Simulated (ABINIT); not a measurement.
Set up this calculation in ABINIT 10.8.3 (patched build), as the native input.

* Task: equation of state
* Functional: PBE
* Potentials or basis: JTH PAW PBE v2.0
* Cutoff: 544 eV
* k mesh: 8 × 8 × 8
* Occupations: fermi-dirac, width 0.05 eV
* Spin: no spin polarisation
* Fine-grid cutoff: 1088.46 eV

The system is TaS2.

```xyz
3
Lattice="0.0000 3.0237 3.0237 3.0237 0.0000 3.0237 3.0237 3.0237 0.0000" Properties=species:S:1:pos:R:3 pbc="T T T"
Ta    0.0000    0.0000    0.0000
S     1.5118    1.5118    1.5118
S     4.5355    4.5355    4.5355
```

The cell was built by a generator and needn't be a form met in nature.

The input as run:

run.abi

```
# Datasets: one volume each
ndtset 7
getwfk -1
scalecart1 3*0.9795861087
scalecart2 3*0.9864848297
scalecart3 3*0.9932883884
scalecart4 3*1.0000000000
scalecart5 3*1.0066227096
scalecart6 3*1.0131594038
scalecart7 3*1.0196128224

# Pseudopotentials
pp_dirpath "./"
pseudos "Ta.GGA_PBE-JTH.xml, S.GGA_PBE-JTH.xml"

# Structure
acell 3*1.0
rprim
     0.0000000000     5.7139459858     5.7139459858
     5.7139459858     0.0000000000     5.7139459858
     5.7139459858     5.7139459858     0.0000000000
ntypat 2
znucl 73 16
natom 3
typat 1 2 2
xred
     0.0000000000     0.0000000000     0.0000000000
     0.2500000000     0.2500000000     0.2500000000
     0.7500000000     0.7500000000     0.7500000000

# Plane-wave basis
ecut 20.0
pawecutdg 40.0
pawxcdev 0

# k points
kptopt 1
ngkpt 8 8 8
nshiftk 1
shiftk 0.0 0.0 0.0

# Exchange and correlation
ixc 11

# Bands and occupations
nband 17
occopt 3
tsmear 0.05 eV

# SCF cycle
nstep 100
tolvrs 1.0e-9

# Output
iomode 3
prtwf 1
prtden 0
prteig 0
prtebands 0
enunit 1
```

Potentials or basis: JTH PAW PBE v2.0.

Launch:

```bash
$ abinit run.abi > log 2>&1
```

Results of the run:

```
Equilibrium volume                      : 18.31 Å³/atom
Bulk modulus                            : 131 GPa
Pressure derivative of the bulk modulus : 4.2
```

Caveat: pressures at fixed basis lie under the slope of the energies.

It took 3.2 min on 1 thread of Arm Neoverse V1, with other jobs on the host, peak memory 0.16 GiB.
